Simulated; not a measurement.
Cs2Tl: zone-centre modes

Computed with DFT PBE, scalar-relativistic, plane waves, PAW. Plane waves to 420 eV; Γ-centred k mesh 8×8×8; Fermi-Dirac smearing of 0.15 eV. No spin polarisation. Phonons by linear response, acoustic sum rule imposed.

The cell, relaxed at this level:
```yaml
crystal:
  lattice:
    - [0.00000, 4.81413, 4.81413]
    - [4.81413, 0.00000, 4.81413]
    - [4.81413, 4.81413, 0.00000]
  atoms:
    - { symbol: Cs, position: [0.25000, 0.25000, 0.25000] }
    - { symbol: Cs, position: [0.75000, 0.75000, 0.75000] }
    - { symbol: Tl, position: [0.00000, 0.00000, 0.00000] }
```

The cell was found from a structure generator's guess, not taken from experiment. In a metal, frequencies depend on the k mesh and the smearing, soft modes most. Spin–orbit coupling is left out, which matters for heavy elements.

Optical modes at Γ:
```tsv
frequency (meV)	degeneracy
4.7	3
5.1	3
```

All 6 optical modes at Γ are real: no displacement of atoms at fixed cell lowers the energy to second order. Strains and modes at other wave vectors aren't tested by this run.

Cost: the PBE phonon run behind this took 2.9 min on one thread of Arm Neoverse N1, with a peak memory of 1.5 GiB. Launch command: `dft run input.yaml --threads 1 --pin off --max-ram 2048MiB --backend cpu --events-out ev --progress --plain --runs-dir out`. The host was shared, and the program was a development build.
